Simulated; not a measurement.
# Formation energy of CrB-type ZrNi

Level of theory: DFT, PBE, scalar-relativistic, collinear spin; plane waves to 420 eV with PAW datasets, 10×10×10 k-mesh, Gaussian smearing of 0.05 eV; PAW files: the program's generated set soft_2.

The start was a prototype's sites filled with these elements; the Crystallography Open Database holds the compound in this structure.

Symmetry: Cmcm, No. 63, orthorhombic system. Conventional cell: a = 3.293 Å, b = 10.017 Å, c = 4.074 Å, α = 90.00°, β = 90.00°, γ = 90.00°. Around Zr (site symmetry m2m) lie 7 Ni at 2.68 to 2.78 Å. Ni (site symmetry m2m) has 2 Ni at 2.63 Å and 7 Zr at 2.68 to 2.78 Å as nearest neighbours. (Neighbours are counted to 15 % beyond the shortest distance.)

The elements were computed in their standard states with the same datasets, cutoff and functional. Total energies depend on the potentials used, so only differences within one code and one set of settings carry meaning.

Energy of the relaxed cell (4 atoms, smearing extrapolated to zero): -20049.021 eV. Elements, in eV/atom: Zr -4183.837, Ni -5839.721.

**Question.** What is the formation energy?

**Answer.** [-20049.021 − (2 × -4183.837 + 2 × -5839.721)] / 4 = -0.48 eV/atom, or -46 kJ per mole of atoms.

The value is for 0 K, without zero-point energy. A negative value shows stability against the elements alone, not against other compounds or structures.

Time and hardware: the run behind this (4 atoms in its input, 2 SCF iterations) took 2.1 min on 2 threads of Intel Xeon Platinum 8175M (Skylake/Cascade Lake), with a peak memory of 2 GiB. The command was `dft run input.yaml --threads 2 --pin off --max-ram 2662MiB --backend cpu --events-out ev --progress --plain --runs-dir out`. The host was shared with other jobs. The program was a development build.
